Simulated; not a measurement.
**ZrC (Fm-3m)**

Method: DFT PBE, scalar-relativistic, plane waves, PAW.

Cutoff 420 eV; k points 16×16×16 on the computed 2-atom cell (Γ-centred); Gaussian smearing, width 0.10 eV; no spin polarisation.

The structure is relaxed at this level of theory with its symmetry kept, and needn't be the ground state of this composition.

Space group Fm-3m (No. 225). a = 4.709 Å, b = 4.709 Å, c = 4.709 Å, α = 90.00°, β = 90.00°, γ = 90.00°
```csv
atom,site,symmetry,x,y,z
Zr,4b,m-3m,0.5000,0.0000,0.0000
C,4a,m-3m,0.0000,0.0000,0.0000
```

| Quantity | Value |
| --- | --- |
| Space group | Fm-3m (No. 225) |
| Volume per atom | 13.05 Å³ |
| Formation energy from the elements' standard states (uncorrected) | -0.858 eV/atom |
| Kohn–Sham band gap | none (metal) |
| Density of states at the Fermi level | 0.3 states/eV per cell |
| Orbital (Löwdin) character within 0.5 eV of the Fermi level | C 2p 61 %, Zr 4d 35 % |
| Bulk modulus | 222 GPa |
| Its pressure derivative | 4.1 |
| Bader charge by site (e) | Zr (1 in the cell) 1.89, C (1 in the cell) -1.89 |

The cell was reached from a generator's guess, though it ends in a space group that the part of the Crystallography Open Database at hand lists for this formula. Löwdin shares on free-atom orbitals overweight diffuse shells.

Wall time of the runs, where recorded: PBE single point (2 atoms), 16 s; PBE cell relaxation (2 runs, 2 to 8 atoms), 14 to 41 s each. They ran on one thread of Arm Neoverse V1. The times give a sense of scale, and aren't a controlled comparison. The hosts were shared, and the program was a development build.
